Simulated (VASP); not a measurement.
**Converging a slab model of the (1 1 0) face of Rb (space group 229)**

How far does the level below the vacuum of the (1 1 0) face of Rb (space group 229) depend on the numerical settings, and how far on the functional?

Program: VASP 6.6.1. Level of theory: PBEsol; plane waves and PAW (Rb_pv), in the first sound run; inputs show where later runs differ. Results are calculated unless marked as measured.

### 1. The starting structure

The cell holds 4 atoms: 4 Rb. Its edges and angles: a = 4.854 Å, b = 7.927 Å, c = 27.890 Å, α = 90.0°, β = 90.0°, γ = 144.7°. It derives from Rb. Vacuum lies along c.

### 2. The base run

The base run sets the number that all others are held against.

INCAR

```
SYSTEM = Rb
PREC = Normal
ENCUT = 350
EDIFF = 1E-06
NELM = 120
ISMEAR = 0
SIGMA = 0.05
LREAL = .FALSE.
ALGO = Normal
GGA = PS
NBANDS = 20
LORBIT = 11
LWAVE = .FALSE.
LCHARG = .FALSE.
KPAR = 4
IDIPOL = 3
LDIPOL = .TRUE.
DIPOL = 0.5 0.5 0.5
LVHAR = .TRUE.
LVACPOTAV = .TRUE.
NEDOS = 1500
```

POSCAR

```
Rb
1.0
    4.8540723882      0.0000000000      0.0000000000
   -6.4720965176      4.5764633361      0.0000000000
    0.0000000000      0.0000000000     27.8900005257
Rb
4
Direct
    0.0000000000      0.0000000000      0.7131588440
    0.0000000000      0.5000000000      0.5710529480
    0.0000000000      0.0000000000      0.4289470520
    0.0000000000      0.5000000000      0.2868411560
```

KPOINTS

```
Automatic mesh
0
Gamma
9 9 1
0 0 0
```

PAW data sets: Rb_pv (PBE family, release 64).

The run is started by

```sh
$ mpirun -np 4 vasp_std
```

What it wrote:

```text
[banner, memory and clock lines left out]
running    4 mpi-ranks, on    1 nodes
 distrk:  each k-point on    1 cores,    4 groups
 distr:  one band on    1 cores,    1 groups

 POSCAR found type information on POSCAR Rb
 POSCAR found :  1 types and       4 ions
|                                                                             |
|               ----> ADVICE to this user running VASP <----                  |
|                                                                             |
|     You enforced a specific xc type in the INCAR file but a different       |
|     [... a line on the potential file left out ...]
|     I HOPE YOU KNOW WHAT YOU ARE DOING!                                     |
|                                                                             |

 LDA part: xc-table for (Slater+PW92), standard interpolation
 POSCAR, INCAR and KPOINTS ok, starting setup
 FFT: planning ... GRIDC
 FFT: planning ... GRID_SOFT
 FFT: planning ... GRID
 WAVECAR not read
 entering main loop
       N       E                     dE             d eps       ncg     rms          rms(c)
DAV:   1     0.415668878789E+02    0.41567E+02   -0.88889E+03  1424   0.695E+02
DAV:   2    -0.277844510854E+01   -0.44345E+02   -0.43008E+02  1112   0.120E+02
DAV:   3    -0.385567990190E+01   -0.10772E+01   -0.10597E+01  1280   0.151E+01
DAV:   4    -0.389406220904E+01   -0.38382E-01   -0.38281E-01  1300   0.197E+00
DAV:   5    -0.389537704564E+01   -0.13148E-02   -0.13143E-02  1348   0.291E-01    0.334E+00
DAV:   6    -0.378327325062E+01    0.11210E+00   -0.40803E-01  1216   0.238E+00    0.184E+00
DAV:   7    -0.377001209523E+01    0.13261E-01   -0.39951E-02  1168   0.768E-01    0.750E-01
DAV:   8    -0.376543931950E+01    0.45728E-02   -0.83102E-03  1220   0.357E-01    0.118E-01
DAV:   9    -0.376570571386E+01   -0.26639E-03   -0.24386E-03  1256   0.162E-01    0.556E-02
DAV:  10    -0.376602278487E+01   -0.31707E-03   -0.66839E-04  1184   0.800E-02    0.261E-02
DAV:  11    -0.376637329159E+01   -0.35051E-03   -0.36817E-04  1124   0.439E-02    0.163E-02
DAV:  12    -0.376656546968E+01   -0.19218E-03   -0.27005E-04  1076   0.358E-02    0.106E-02
DAV:  13    -0.376660115404E+01   -0.35684E-04   -0.17929E-04  1116   0.272E-02    0.648E-03
DAV:  14    -0.376661323012E+01   -0.12076E-04   -0.30216E-05  1152   0.138E-02    0.387E-03
DAV:  15    -0.376662863607E+01   -0.15406E-04   -0.85059E-06   876   0.723E-03    0.242E-03
DAV:  16    -0.376667727409E+01   -0.48638E-04   -0.10685E-05   852   0.807E-03    0.146E-03
DAV:  17    -0.376669714287E+01   -0.19869E-04   -0.42943E-06   900   0.519E-03    0.101E-03
DAV:  18    -0.376670864715E+01   -0.11504E-04   -0.21283E-06   848   0.281E-03    0.352E-04
DAV:  19    -0.376670935459E+01   -0.70744E-06   -0.10811E-07   760   0.751E-04
|                                                                             |
|           W    W    AA    RRRRR   N    N  II  N    N   GGGG   !!!           |
|           W    W   A  A   R    R  NN   N  II  NN   N  G    G  !!!           |
|           W    W  A    A  R    R  N N  N  II  N N  N  G       !!!           |
|           W WW W  AAAAAA  RRRRR   N  N N  II  N  N N  G  GGG   !            |
|           WW  WW  A    A  R   R   N   NN  II  N   NN  G    G                |
|           W    W  A    A  R    R  N    N  II  N    N   GGGG   !!!           |
|                                                                             |
|     Did not find any points to average over, which means that no vacuum     |
|     field-free region was found. Please increase the size of  your cell     |
|     in the dimension of the dipole correction to obtain accurate            |
|     workfunction values.                                                    |
|                                                                             |

   1 F= -.37667094E+01 E0= -.37651225E+01  d E =-.317379E-02
```

Elapsed: 42 s, on 4 MPI ranks of AMD EPYC 7R43, shared host; peak memory 1.5 GiB.

Lines that name or quote the potential files are left out of all logs, and their timing lines are given in words.

From OUTCAR (step 2):

```text
ion  position               nearest neighbor table
   1  0.000  0.000  0.713-   2 4.85   2 4.85   2 5.61   2 5.61
   2  0.000  0.500  0.571-   1 4.85   1 4.85   3 4.85   3 4.85   1 5.61   1 5.61   3 5.61   3 5.61

  LATTYP: Found a base centered orthorhombic cell.
 ALAT       =     5.6050000000
 B/A-ratio  =     1.4142135624
 C/A-ratio  =     4.9759144560

 Subroutine GETGRP returns: Found  8 space group operations
 (whereof  4 operations were pure point group operations)

The static configuration has the point symmetry C_2v.
 The point group associated with its full space group is D_2h.

 Found     25 irreducible k-points:

   k-points           NKPTS =     25   k-points in BZ     NKDIM =     25   number of bands    NBANDS=     20

   dimension x,y,z NGX =    24 NGY =   36 NGZ =  128
   dimension x,y,z NGXF=    48 NGYF=   72 NGZF=  256

   ENCUT  =  350.0 eV  25.72 Ry    5.07 a.u.   7.40 12.09 42.54*2*pi/ulx,y,z

   NELECT =      28.0000    total number of electrons

 k-points in reciprocal lattice and weights: Automatic mesh
   0.00000000  0.00000000  0.00000000       0.012
   0.11111111 -0.00000000  0.00000000       0.025
   0.22222222 -0.00000000  0.00000000       0.025
   0.33333333 -0.00000000  0.00000000       0.025
   0.44444444 -0.00000000  0.00000000       0.025
   0.00000000  0.11111111  0.00000000       0.049
   0.11111111  0.11111111  0.00000000       0.049
   0.22222222  0.11111111  0.00000000       0.049
   0.33333333  0.11111111  0.00000000       0.049
[...]
-0.33333333  0.44444444  0.00000000       0.049
  -0.22222222  0.44444444  0.00000000       0.025

 dipolmoment           0.000000      0.000000      0.000000 electrons x Angstroem

 average (electrostatic) potential at core
       1 -18.0743       2 -17.8870       3 -17.8870       4 -18.0743

 E-fermi :  -1.5591

 k-point     1 :       0.0000    0.0000    0.0000
  band No.  band energies     occupation
    ...
     12     -14.4386      2.00000
     13      -3.4603      2.00000
     14      -3.1087      2.00000
     15      -2.5384      2.00000
     16      -1.8470      2.00000
     17      -0.8412      0.00000
     18      -0.4431      0.00000
     19       0.1293      0.00000
     20       0.8287      0.00000

 k-point     2 :       0.1111   -0.0000    0.0000
  band No.  band energies     occupation
    ...
     12     -14.4481      2.00000
     13      -3.1654      2.00000
     14      -2.8221      2.00000
     15      -2.2591      2.00000
     16      -1.5681      1.20189
     17      -0.7011      0.00000
     18      -0.2501      0.00000
     19       0.2796      0.00000
     20       0.6071      0.00000

 k-point     3 :       0.2222   -0.0000    0.0000
  band No.  band energies     occupation
    ...
     10     -14.4725      2.00000
     11     -14.4669      2.00000
     12     -14.4583      2.00000
     13      -2.3427      2.00000
     14      -2.0262      2.00000
     15      -1.4934      0.06297
     16      -0.8332      0.00000
     17      -0.2945      0.00000
     18      -0.0648      0.00000
     19       0.0828      0.00000
    ...

  Total       -0.2478137     -0.3348849     -0.1393091     -0.1231372      0.0000000      0.0000000
  in kB       -0.6408422     -0.8660069     -0.3602511     -0.3184309      0.0000000      0.0000000
  external PRESSURE =      -0.6223667 kB  Pullay stress =       0.0000000 kB

  energy-cutoff  :      350.00
  volume of cell :      619.56
      direct lattice vectors                 reciprocal lattice vectors
     4.854072388  0.000000000  0.000000000     0.206012585  0.291345792  0.000000000
    -6.472096518  4.576463336  0.000000000     0.000000000  0.218509344  0.000000000
     0.000000000  0.000000000 27.890000526     0.000000000  0.000000000  0.035855145

 POSITION                                       TOTAL-FORCE (eV/Angst)
 -----------------------------------------------------------------------------------
      0.00000      0.00000     19.89000         0.000000      0.000000     -0.013691
     -3.23605      2.28823     15.92667         0.000000      0.000000      0.006383
      0.00000      0.00000     11.96333         0.000000      0.000000     -0.006383
     -3.23605      2.28823      8.00000         0.000000      0.000000      0.013691
 -----------------------------------------------------------------------------------
    total drift:                               -0.000000      0.000000      0.000000

  FREE ENERGIE OF THE ION-ELECTRON SYSTEM (eV)
  ---------------------------------------------------
  free  energy   TOTEN  =        -3.7667093546 eV

  energy  without entropy=       -3.7635355686  energy(sigma->0) =       -3.76512246

 vacuum level on the upper side and lower side of the slab         0.711         0.711

 total charge
# of ion       s       p       d       tot
------------------------------------------
    1        0.153   5.935   0.010   6.097
    2        0.144   5.947   0.014   6.106
    3        0.144   5.947   0.014   6.106
    4        0.153   5.935   0.010   6.097
--------------------------------------------------
tot          0.594  23.763   0.049  24.406

[... 3 further parts left out ...]
```

The PAW data sets were made with PBE, which is usual practice but a small mismatch for other functionals.

Numbers from this step:

```
electronic cycles                               : 19
electrons                                       : 28
free energy (TOTEN)                             : -3.767 eV
energy at zero smearing                         : -3.765 eV
Fermi energy                                    : -1.559 eV
labelled metallic, from the levels on this mesh : yes
dipole moment                                   : 0, 0, 0 e·Å
vacuum levels                                   : 0.711, 0.711 eV
work functions of the upper and lower face      : 2.270, 2.270 eV
highest filled level below the vacuum           : 2.270 eV
```

Zero at the Fermi level. The planar average of the electrostatic potential by height:

height (Å), planar average of the electrostatic potential (eV) and a bar from the least value:
```
        0       2.28 ##############################
        1       2.28 ##############################
        2       2.27 ##############################
        3       2.27 ##############################
        4       2.25 ##############################
        5       2.15 ############################
        6       1.73 ####################
        7       0.64 #
        8       0.60 
        9       0.99 #######
       10       1.88 #######################
       11       0.93 ######
       12       0.67 ##
       13       1.00 #######
       14       1.86 #######################
       15       0.93 ######
       16       0.67 ##
       17       1.00 ########
       18       1.87 #######################
       19       0.92 ######
       20       0.58 
       21       0.71 ##
       22       1.81 ######################
       23       2.17 ############################
       24       2.25 ##############################
       25       2.27 ##############################
       26       2.27 ##############################
       27       2.28 ##############################
```

Density of states in the PAW spheres, an atom over height of the layer and energy from the Fermi level.

Ten even steps from '0' (0.000 states/eV) to '9' (0.280 states/eV), each cell a mean:
```
9999
8778
5555
5445
2222
1221
0000
0000
0000
0000
0000
0000
0000
0000
0000
0000
0000
0000
0000
0000
0000
0000
```
Columns: height of the layer (Å) from 8 to 19.9; rows upwards: energy from the Fermi level (eV) from -7.9 to 0.5.

The highest filled level lies 2.27 eV below the vacuum at the upper face.

Only the dipole across the slab is computed (IDIPOL = 3); zeros along the plane are no results.

The map of layer states is cut here 0.5 eV above the Fermi level, so it leaves out the states above that.

### 3. Another mesh, mesh points along a 3, k-mesh 3×3×1

The mesh decides how well the Fermi level or the band edge is found.

INCAR: that of step 2 with these lines changed.

```diff
@@ -14,3 +14,3 @@
 LCHARG = .FALSE.
-KPAR = 4
+NCORE = 4
 IDIPOL = 3
@@ -20,2 +20 @@
 LVACPOTAV = .TRUE.
-NEDOS = 1500
```

POSCAR is that of step 2.

KPOINTS

```
Automatic mesh
0
Gamma
3 3 1
0 0 0
```

The run is started by

```sh
$ mpirun -np 4 vasp_std
```

What it wrote:

```text
[banner, memory and clock lines left out]
running    4 mpi-ranks, on    1 nodes
 distrk:  each k-point on    4 cores,    1 groups
 distr:  one band on    4 cores,    1 groups

 POSCAR found type information on POSCAR Rb
 POSCAR found :  1 types and       4 ions
 [... a notice as in an earlier step ...]

 LDA part: xc-table for (Slater+PW92), standard interpolation
 POSCAR, INCAR and KPOINTS ok, starting setup
 FFT: planning ... GRIDC
 FFT: planning ... GRID_SOFT
 FFT: planning ... GRID
 WAVECAR not read
 entering main loop
       N       E                     dE             d eps       ncg     rms          rms(c)
DAV:   1     0.402516813287E+02    0.40252E+02   -0.90274E+03   224   0.704E+02
DAV:   2    -0.303217697269E+01   -0.43284E+02   -0.42502E+02   176   0.118E+02
DAV:   3    -0.398236854254E+01   -0.95019E+00   -0.94152E+00   208   0.150E+01
DAV:   4    -0.401816964159E+01   -0.35801E-01   -0.35757E-01   208   0.201E+00
DAV:   5    -0.401908672859E+01   -0.91709E-03   -0.91695E-03   212   0.271E-01    0.320E+00
DAV:   6    -0.390546047467E+01    0.11363E+00   -0.42887E-01   184   0.209E+00    0.179E+00
DAV:   7    -0.388266828188E+01    0.22792E-01   -0.58471E-02   192   0.853E-01    0.661E-01
DAV:   8    -0.387731474550E+01    0.53535E-02   -0.11787E-02   200   0.354E-01    0.130E-01
DAV:   9    -0.387748492898E+01   -0.17018E-03   -0.32122E-03   188   0.190E-01    0.613E-02
DAV:  10    -0.387788145299E+01   -0.39652E-03   -0.19222E-03   188   0.115E-01    0.365E-02
DAV:  11    -0.387813741596E+01   -0.25596E-03   -0.56893E-04   192   0.463E-02    0.192E-02
DAV:  12    -0.387840734522E+01   -0.26993E-03   -0.22599E-04   168   0.318E-02    0.107E-02
DAV:  13    -0.387846135321E+01   -0.54008E-04   -0.17519E-04   180   0.264E-02    0.677E-03
DAV:  14    -0.387844203943E+01    0.19314E-04   -0.41114E-05   172   0.158E-02    0.557E-03
DAV:  15    -0.387845958179E+01   -0.17542E-04   -0.49733E-06   168   0.585E-03    0.317E-03
DAV:  16    -0.387852515010E+01   -0.65568E-04   -0.21071E-05   160   0.112E-02    0.240E-03
DAV:  17    -0.387853943387E+01   -0.14284E-04   -0.19987E-06   136   0.429E-03    0.132E-03
DAV:  18    -0.387855364655E+01   -0.14213E-04   -0.25737E-06   132   0.318E-03    0.608E-04
DAV:  19    -0.387855439046E+01   -0.74391E-06   -0.96639E-08   112   0.924E-04
 [... a notice as in an earlier step ...]

   1 F= -.38785544E+01 E0= -.38722856E+01  d E =-.125376E-01
```

The job ended after 8.2 s (4 MPI ranks; peak memory 0.57 GiB).

Parts of OUTCAR (step 3):

```text
 Found      4 irreducible k-points:

   k-points           NKPTS =      4   k-points in BZ     NKDIM =      4   number of bands    NBANDS=     20

   NELECT =      28.0000    total number of electrons

 E-fermi :  -1.6620

 k-point     1 :       0.0000    0.0000    0.0000
  band No.  band energies     occupation
    ...
     12     -14.4296      2.00000
     13      -3.4443      2.00000
     14      -3.0703      2.00000
     15      -2.5326      2.00000
     16      -1.8322      2.00000
     17      -0.8345      0.00000
     18      -0.4395      0.00000
     19       0.1312      0.00000
     20       0.8167      0.00000

 k-point     2 :       0.3333   -0.0000    0.0000
  band No.  band energies     occupation
    ...
      8     -14.4991      2.00000
      9     -14.4941      2.00000
     10     -14.4921      2.00000
     11     -14.4596      2.00000
     12     -14.4503      2.00000
     13      -1.1763      0.00000
     14      -0.8727      0.00000
     15      -0.5355      0.00000
     16      -0.4869      0.00000
     17      -0.4761      0.00000
    ...

  Total       -0.1626604     -0.4616318     -0.2945767     -0.4228094      0.0000000      0.0000000
  in kB       -0.4206373     -1.1937724     -0.7617707     -1.0933783      0.0000000      0.0000000
  external PRESSURE =      -0.7920601 kB  Pullay stress =       0.0000000 kB

 POSITION                                       TOTAL-FORCE (eV/Angst)
 -----------------------------------------------------------------------------------
      0.00000      0.00000     19.89000         0.000000      0.000000     -0.043636
     -3.23605      2.28823     15.92667         0.000000      0.000000      0.056965
      0.00000      0.00000     11.96333         0.000000      0.000000     -0.056965
     -3.23605      2.28823      8.00000         0.000000      0.000000      0.043636
 -----------------------------------------------------------------------------------
    total drift:                               -0.000000      0.000000      0.000000

  FREE ENERGIE OF THE ION-ELECTRON SYSTEM (eV)
  ---------------------------------------------------
  free  energy   TOTEN  =        -3.8785543905 eV

  energy  without entropy=       -3.8660168142  energy(sigma->0) =       -3.87228560

 vacuum level on the upper side and lower side of the slab         0.682         0.682

 total charge
# of ion       s       p       d       tot
------------------------------------------
    1        0.153   5.934   0.010   6.097
    2        0.148   5.943   0.014   6.104
    3        0.148   5.943   0.014   6.104
    4        0.153   5.934   0.010   6.097
--------------------------------------------------
tot          0.602  23.755   0.047  24.404

[... 8 parts as in an earlier step ...]

[... 4 further parts left out ...]
```

Numbers from this step:

```
free energy (TOTEN)                        : -3.879 eV
energy at zero smearing                    : -3.872 eV
Fermi energy                               : -1.662 eV
vacuum levels                              : 0.682, 0.682 eV
work functions of the upper and lower face : 2.344, 2.344 eV
highest filled level below the vacuum      : 2.344 eV
```

Force by atom:

```tsv
atom	x (eV/Å)	y (eV/Å)	z (eV/Å)	size
Rb1	0.0000	0.0000	-0.0436	0.0436
Rb2	0.0000	0.0000	0.0570	0.0570
Rb3	0.0000	0.0000	-0.0570	0.0570
Rb4	0.0000	0.0000	0.0436	0.0436
```

Against the base run its depth below the vacuum changes by +0.07 eV and the energy by -26.8 meV an atom.

(Part 1 of 4 ends here.)

[Lines on the potential files, build, host, timing and source positions are cut from VASP's logs without a mark.]

[Logs are printed without paths, hosts, clocks, repeated set-up lines and the standing remarks that a program may print on its own settings, such as how far it seeks lower states.]

[Hosts, paths, dates, database ids (printed as entryN), source tags and the programs' standing remarks are cut or masked in the printed files.]

[In band tables of VASP the shares of atoms and orbitals are scaled to a sum of 1 inside the atoms' spheres.]

[Runs that stopped without an error message from VASP are left out.]
